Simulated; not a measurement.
Computed with DFT PBE, scalar-relativistic, plane waves, PAW. Cutoff 420 eV, Γ-centred meshes of about 0.25 Å⁻¹ or finer for metals and 0.3 Å⁻¹ for insulators (2π included), Gaussian smearing. No spin polarisation.

A search over trial structures of CsLi₂GaN₂ gave this relaxed cell.

```xyz
6
Lattice="-2.2672 2.2672 5.0084 2.2672 -2.2672 5.0084 2.2672 2.2672 -5.0084" Properties=species:S:1:pos:R:3 pbc="T T T"
Cs    0.0000    0.0000    5.0084
Li    2.2672    0.0000    2.5042
Li    0.0000    2.2672    2.5042
Ga    0.0000    0.0000    0.0000
N     0.0000    0.0000    8.2439
N     0.0000    0.0000    1.7728
```

Wave vectors count in units of this cell's reciprocal vectors.

Q: Is it a true minimum?

A: No. The phonons on a 2×2×2 q mesh of the computed 6-atom cell go imaginary, to 79i cm⁻¹ at q = (0.00, 0.00, 0.00). With atoms moved at random and symmetry off, it falls by 185 meV/atom into P-1 (No. 2). Conventional cell: a = 6.306 Å, b = 6.578 Å, c = 7.634 Å, α = 73.7°, β = 72.4°, γ = 68.1°. Cs has 1 Li at 3.08 Å, 5 N at 3.30–3.60 Å, 1 Li at 3.32 Å and 2 Li at 3.53–3.61 Å; Li on its first site has 3 N at 1.98–2.03 Å, 2 Li at 2.41–2.46 Å, 2 Ga at 2.95–2.98 Å, 1 Cs at 3.08 Å and 1 Cs at 3.61 Å; Ga on its first site is surrounded by 2 N at 1.77 Å, 4 Li at 2.95–2.97 Å, 2 Li at 3.72 Å, 2 Ga at 3.82 Å and 2 Cs at 3.84 Å; around N on its first site lie 1 Ga at 1.76 Å, 3 Li at 1.98–2.01 Å, 2 N at 3.15–3.20 Å, 2 Cs at 3.39–3.56 Å and 1 N at 3.52 Å; 3 more sites not described.

```
Cs Li Ga N
1.0
     6.30639    0.00000    0.00000
     2.45547    6.10225    0.00000
     2.30409    1.38173    7.14576
Cs Li Ga N
2 4 2 4
Direct
  0.39146 0.49033 0.27528
  0.60854 0.50967 0.72472
  0.62908 0.98072 0.34467
  0.62480 0.97966 0.85192
  0.37520 0.02034 0.14808
  0.37092 0.01928 0.65533
  0.00000 0.00000 0.00000
  0.00000 0.00000 0.50000
  0.29662 0.98850 0.42777
  0.30816 0.93729 0.93884
  0.69185 0.06270 0.06116
  0.70338 0.01150 0.57223
```

Wall times, where recorded: PBE cell relaxation (2 runs, 6 to 12 atoms), 12 s to 3.7 min each on one thread; PBE phonon run, 3.5 min on 3 threads. They ran on AMD EPYC 9R45 (Zen 5). Launch command of the longest: `dft run input.yaml --threads 1 --pin off --max-ram 2560MiB --backend cpu --events-out ev --progress --plain --runs-dir out`. Each time covers all that its run computed. The hosts were shared, so the times are rough. The program was a development build.
